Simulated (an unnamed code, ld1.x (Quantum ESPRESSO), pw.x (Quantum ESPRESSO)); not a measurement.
## Rb: does the TM potential hold in the solid?

```json
{
  "Element": "Rb (Z = 37)",
  "Generator": "ld1.x (Quantum ESPRESSO) 7.5",
  "Type": "norm-conserving Troullier–Martins (Kleinman–Bylander form)",
  "Functional": "PBE",
  "Relativity": "scalar-relativistic",
  "Frozen core": "[Kr]",
  "Valence charge": "1",
  "Reference configuration": "4d0 5s0.5 5p0 (charge +0.5)",
  "Partial waves": "5s (bound): rc 4.10 bohr; 5p (bound, empty): rc 4.10 bohr; 4d (bound, empty): rc 4.20 bohr",
  "Local potential": "all-electron potential smoothed inside 3.40 bohr (lloc = -1)",
  "Core correction": "a·sin(br)/r model core inside 4.25 bohr"
}
```

Crystal test: sc Rb in pw.x 7.5, no spin, 8³ k-points, Fermi–Dirac smearing 0.01 Ry, cutoffs 50/200 Ry. The reference is all-electron LAPW (unnamed code) with the same functional, mesh and smearing; V0 and B0 come from Birch–Murnaghan fits to the pressures at five volumes. Errors are pseudo minus all-electron; Δ is the rms difference of the E(V) curves that follow from these fits, minima aligned, over ±6 % about the mean V0. Mesh and smearing are coarse, so the numbers serve the comparison and aren't converged zero-temperature values; the lattice is a test structure that the element need not adopt.

```
V (Å³/atom)  P all-electron (GPa)  P pseudo (GPa)
     94.525                  0.12           -0.02
     97.013                  0.05           -0.07
     99.500                 -0.00           -0.12
    101.987                 -0.05           -0.16
    104.475                 -0.09           -0.20
```

All-electron: a0 = 4.633 Å (V0 = 99.45 Å³/atom), B0 = 2.1 GPa.

Pseudopotential: mean pressure error (GPa): -0.12. The pressure does not cross zero within the volumes sampled, so no fit is given. This is a poor potential for the solid. The logarithmic derivative shows an extra or strongly shifted pseudo pole above the reference energy (s near 0.48 Ry, p near 1.53 Ry).

Problem. At the middle volume, how do free energy and pressure move when the wave cutoff is lowered (ecutrho kept at four times it)?

Solution.

```tsv
cutoff (Ry)	shift of F (meV/atom)	shift of P (GPa)
22	+0.0	-0.00
30	+0.0	+0.00
40	-0.0	+0.00
```

The run at the middle volume (35 k-points, 8 iterations) took about 9.6 s on one core of a shared host (Neoverse-V1, 64 threads, 495 GiB, load 23).
